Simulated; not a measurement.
The calculation used DFT PBE, scalar-relativistic, plane waves, PAW. All cells share a 420 eV cutoff and Γ-centred k meshes spaced at most about 0.3 Å⁻¹ (about 0.25 or finer for metals, 2π included). Collinear spin in cells that started with moments and kept them past the coarse steps, no spin elsewhere.

All energies are static (0 K, no zero-point motion).

Compare these two cells of Ta2TiN3, each relaxed at this level.

A. (no spin)

```yaml
crystal:
  lattice:
    - [5.17921, 0.00000, 0.00000]
    - [-2.58960, 4.48533, 0.00000]
    - [0.00000, 0.00000, 2.91414]
  atoms:
    - { symbol: Ti, position: [0.00000, 0.00000, 0.00000] }
    - { symbol: Ta, position: [0.33333, 0.66667, 0.50000] }
    - { symbol: Ta, position: [0.66667, 0.33333, 0.50000] }
    - { symbol: N, position: [0.38480, 0.00000, 0.00000] }
    - { symbol: N, position: [0.61520, 0.61520, 0.00000] }
    - { symbol: N, position: [0.00000, 0.38480, 0.00000] }
```

B. (site moments under 0.1 μB)

```yaml
crystal:
  lattice:
    - [2.93973, 0.00000, 0.00000]
    - [-1.46986, 2.54588, 0.00000]
    - [0.00000, 0.00000, 8.48359]
  atoms:
    - { symbol: Ti, position: [0.33333, 0.66667, 0.00000] }
    - { symbol: Ta, position: [0.33333, 0.66667, 0.32882] }
    - { symbol: Ta, position: [0.33333, 0.66667, 0.67118] }
    - { symbol: N, position: [0.00000, 0.00000, 0.83639] }
    - { symbol: N, position: [0.00000, 0.00000, 0.16361] }
    - { symbol: N, position: [0.00000, 0.00000, 0.50000] }
```

Problem. Which form is favoured at zero pressure, and by what margin per atom?

Solution. A is lower, by 34 meV/atom. A has space group P-62m (No. 189), 11.3 Å³/atom and no gap on its mesh; B has Ti and Ta ordered on tungsten carbide sites, space group P-6m2 (No. 187), 10.6 Å³/atom and no gap. Counting N atoms around Ta and Ti (those within 1.25 times the shortest such distance or 1.15 times the sum of covalent radii), A has Ta 6, Ti 3 and B has Ta 6, Ti 6. The lower one is the more open, so pressure narrows the difference. Both come from invented guesses.

These runs have no spin–orbit coupling, which can matter for Ta. Cells relaxed within their symmetry can be saddle points.

Timing: of two of the runs behind this (PBE cell relaxation; inputs of 6 atoms), the shorter took 59 s of wall time and the longer 1.8 min, on one thread of Intel Xeon 6975P-C (Granite Rapids). Launch command: `dft run input.yaml --threads 1 --pin off --max-ram 2560MiB --backend cpu --events-out ev --progress --plain --runs-dir out`. The hosts were shared, so the times are rough. The program was a development build.
